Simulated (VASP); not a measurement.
# VASP 6.6.1 run: RbCl

INCAR

```
ENCUT = 600
EDIFFG = -5E-3
NSW = 40
NELM = 120
IBRION = 2
NBANDS = 15
LWAVE = .FALSE.
SIGMA = 0.02
LCHARG = .FALSE.
GGA = RE
LASPH = .TRUE.
EDIFF = 1E-7
ISIF = 3
ISMEAR = -1
LREAL = .FALSE.
PREC = Accurate
```

KPOINTS

```
KPOINTS created by Atomic Simulation Environment
0
Gamma
6 6 6
0 0 0
```

POSCAR

```
Rb Cl
 1.0000000000000000
     0.0000000000000000    3.2200579999999999    3.2200579999999999
     3.2200579999999999    0.0000000000000000    3.2200579999999999
     3.2200579999999999    3.2200579999999999    0.0000000000000000
 Rb  Cl
   1   1
Cartesian
  0.0000000000000000  0.0000000000000000  0.0000000000000000
  3.2200579999999999  3.2200579999999999  3.2200579999999999
```

The recommended PBE PAW datasets give the neutral cell 16 valence electrons.

Command

```
mpirun -np 1 vasp_std
```

How does this run end, and what does it give?

It converged. Results: relaxed cell vector lengths 4.866, 4.866, 4.866 Å; relaxed cell volume 81.48 Å³.

OSZICAR

```
N       E                     dE             d eps       ncg     rms          rms(c)
DAV:   1     0.906245260020E+02    0.90625E+02   -0.73721E+03   480   0.103E+03
DAV:   2    -0.257433668431E+00   -0.90882E+02   -0.82982E+02   681   0.181E+02
DAV:   3    -0.638769118664E+01   -0.61303E+01   -0.61036E+01   641   0.488E+01
DAV:   4    -0.655861793378E+01   -0.17093E+00   -0.17090E+00   681   0.739E+00
DAV:   5    -0.656018998874E+01   -0.15721E-02   -0.15720E-02   664   0.659E-01    0.371E+00
DAV:   6    -0.621867393852E+01    0.34152E+00   -0.48469E-01   585   0.356E+00    0.291E+00
DAV:   7    -0.620995605905E+01    0.87179E-02   -0.14872E-01   648   0.211E+00    0.164E+00
DAV:   8    -0.623489478391E+01   -0.24939E-01   -0.25685E-02   524   0.104E+00    0.157E-01
DAV:   9    -0.623711277310E+01   -0.22180E-02   -0.19047E-03   620   0.263E-01    0.117E-01
DAV:  10    -0.623843583588E+01   -0.13231E-02   -0.16375E-03   508   0.256E-01    0.292E-02
...
   4 F= -.63735808E+01 E0= -.63735808E+01  d E =-.135087E+00
       N       E                     dE             d eps       ncg     rms          rms(c)
DAV:   1    -0.637500909201E+01   -0.14283E-02   -0.25775E-02   550   0.983E-01    0.208E-01
DAV:   2    -0.637385749500E+01    0.11516E-02   -0.23265E-03   627   0.275E-01    0.771E-02
DAV:   3    -0.637361612088E+01    0.24137E-03   -0.62430E-04   690   0.138E-01    0.381E-02
DAV:   4    -0.637360907409E+01    0.70468E-05   -0.55322E-05   823   0.341E-02    0.148E-02
DAV:   5    -0.637360768229E+01    0.13918E-05   -0.56336E-06   814   0.138E-02    0.643E-03
DAV:   6    -0.637360644918E+01    0.12331E-05   -0.65650E-07   502   0.666E-03    0.197E-03
DAV:   7    -0.637360635762E+01    0.91562E-07   -0.31497E-08   387   0.146E-03
   5 F= -.63736064E+01 E0= -.63736064E+01  d E =-.135112E+00
```

Standard output (part)

```
POSCAR found type information on POSCAR RbCl
 POSCAR found :  2 types and       2 ions
 LDA part: xc-table for (Slater+PW92), standard interpolation
 POSCAR, INCAR and KPOINTS ok, starting setup
 WAVECAR not read
 entering main loop
 curvature:   0.00 expect dE= 0.000E+00 dE for cont linesearch  0.000E+00
 search vector abs. value=  0.162E+00
 bond charge predicted
 trial-energy change:   -0.108826  1 .order   -0.113056   -0.161644   -0.064468
 bond charge predicted
 curvature:  -0.83 expect dE=-0.116E-02 dE for cont linesearch -0.116E-02
 ZBRENT: extrapolating
 opt :   1.8651  next Energy=    -6.373505 (dE=-0.135E+00)
 bond charge predicted
 curvature:  -1.08 expect dE=-0.243E-04 dE for cont linesearch -0.243E-04
 ZBRENT: extrapolating
 opt :   1.9024  next Energy=    -6.373609 (dE=-0.135E+00)
 bond charge predicted
 curvature:  -1.24 expect dE=-0.760E-06 dE for cont linesearch -0.760E-06
 search vector abs. value=  0.613E-06
 reached required accuracy - stopping structural energy minimisation
```

```json
{"ionic step": "1", "ΔE (meV/atom)": "0.0", "volume (Å³)": "66.78", "largest force (eV/Å)": "0.000", "pressure (GPa)": "3.59", "electronic steps": "15"}
{"ionic step": "2", "ΔE (meV/atom)": "-54.4", "volume (Å³)": "74.26", "largest force (eV/Å)": "0.000", "pressure (GPa)": "1.29", "electronic steps": "11"}
{"ionic step": "3", "ΔE (meV/atom)": "-66.7", "volume (Å³)": "79.52", "largest force (eV/Å)": "0.000", "pressure (GPa)": "0.28", "electronic steps": "11"}
{"ionic step": "4", "ΔE (meV/atom)": "-67.5", "volume (Å³)": "81.17", "largest force (eV/Å)": "0.000", "pressure (GPa)": "0.03", "electronic steps": "9"}
{"ionic step": "5", "ΔE (meV/atom)": "-67.6", "volume (Å³)": "81.48", "largest force (eV/Å)": "0.000", "pressure (GPa)": "-0.01", "electronic steps": "7"}
```

 The volume moved far on the plane waves of the start cell, so a restart from CONTCAR is due.

On sound settings the PBE relaxation ends at 75.32 Å³.

Run time: the VASP run behind this (2 atoms in its input) took 83 s of wall time on one MPI rank of Intel Xeon Platinum 8488C. The host was shared, so the time is rough.
